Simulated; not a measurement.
Theory: DFT PBE, scalar-relativistic, plane waves, PAW. Settings: cutoff 420 eV, Γ-centred meshes spaced at most about 0.3 Å⁻¹, and about 0.25 Å⁻¹ or finer for metals (2π included), Gaussian smearing. No spin polarisation.

All energies are static (0 K, no zero-point motion).

Two forms of SiP₅ were relaxed alike.

A.

```
CELL_PARAMETERS angstrom
2.98746 -5.19634 0.00000
2.98746 5.19634 0.00000
-1.99345 0.00000 3.19715
ATOMIC_POSITIONS crystal
Si 0.01213 0.01213 0.04161
P 0.33005 0.66374 0.98813
P 0.21499 0.88964 0.64563
P 0.66374 0.33005 0.98813
P 0.88964 0.21499 0.64563
P 0.53946 0.53946 0.64088
```

B.

```
CELL_PARAMETERS angstrom
3.53828 0.00000 0.00000
0.00000 3.46011 0.00000
-0.23412 0.00000 7.49348
ATOMIC_POSITIONS crystal
Si 0.00000 0.00000 0.00000
P 0.53634 0.50000 0.66428
P 0.96312 0.00000 0.67277
P 0.46366 0.50000 0.33572
P 0.03688 0.00000 0.32723
P 0.50000 0.50000 0.00000
```

Question: Which is lower in energy, and by how much?

Answer: A is lower, by 37 meV/atom. A has space group Cm (No. 8), 16.5 Å³/atom and no gap on its mesh; B has space group P2/m (No. 10), 15.3 Å³/atom and no gap. Counting P atoms around Si (those within 1.25 times the shortest such distance or 1.15 times the sum of covalent radii; a plus sign parts nearer from farther groups), A has Si 3+3 and B has Si 6. A holds P–P nets (shortest 2.26 Å); B holds P–P chains (shortest 2.30 Å). The lower one is the more open, so pressure narrows the difference. Both come from invented guesses. The lowest form computed isn't among them: it has space group P-3m1 (No. 164), 21.6 Å³/atom and lies 43 meV/atom below the best shown.

In Cm, P2/m an odd number of electrons in the primitive cell allows no gap without spin; a larger cell or a magnetic state could open one. Cells relaxed within their symmetry can be saddle points. Some candidate types were left out of the draw beforehand, so a known form may be missing.
